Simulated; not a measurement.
Computed with an electronic-structure code, DFT PBE, scalar-relativistic, plane waves, PAW. All cells share a 420 eV cutoff and Γ-centred k meshes spaced about 0.3 Å⁻¹ or finer (0.25 for metals, 2π included). No spin polarisation.

All energies are static (0 K, no zero-point motion).

Two forms of MgCd2O3 were relaxed alike.

A. Space group Immm (No. 71), orthorhombic, a = 3.229 Å, b = 4.648 Å, c = 9.866 Å. Mg has 4 O at 2.18 Å and 2 O at 2.32 Å; Cd is surrounded by 6 O at 2.32–2.43 Å; O on a site of symmetry mm2 has 2 Mg at 2.18 Å and 4 Cd at 2.33–2.43 Å; O on a site of symmetry mmm is surrounded by 4 Cd at 2.32 Å and 2 Mg at 2.32 Å.

B. Space group P-3m1 (No. 164), trigonal, a = 3.238 Å, c = 8.091 Å. Mg has 6 O at 2.19 Å; Cd is surrounded by 6 O at 2.35–2.38 Å; O on a site of symmetry 3m is surrounded by 3 Mg at 2.19 Å and 3 Cd at 2.38 Å; O on a site of symmetry -3m has 6 Cd at 2.35 Å.

Question: Which is lower in energy, and by how much?

Answer: B is lower, by 16 meV/atom. A has Mg and Cd ordered on rock salt sites, space group Immm (No. 71), 12.3 Å³/atom and a gap of 0.35 eV on its mesh; B has Mg and Cd ordered on rock salt sites, space group P-3m1 (No. 164), 12.2 Å³/atom and a gap of 0.60 eV. Both come from trial cells of a structure search, whose lowest cell (Cmc2_1, 15.1 Å³/atom) lies 24 meV/atom below the lower of the two.

Kohn–Sham gaps at this level usually fall short of measured ones. Small gaps are read on the mesh alone, and bands can cross between its points. With atoms moved at random, B came back. A had no clear such test and can be a saddle point. Some structure types and database cells were kept out of the candidates from the start, so a known form may be missing.

Time and hardware: 3 of the runs behind this (PBE cell relaxation; inputs of 6 to 12 atoms) took 76 s to 11 min of wall time each, on one thread of Intel Xeon at 2.5 GHz (Skylake/Cascade Lake). Launch command: `dft run input.yaml --threads 1 --pin off --max-ram 2560MiB --backend cpu --events-out ev --progress --plain --runs-dir out`. The hosts were shared, and the program was a development build.
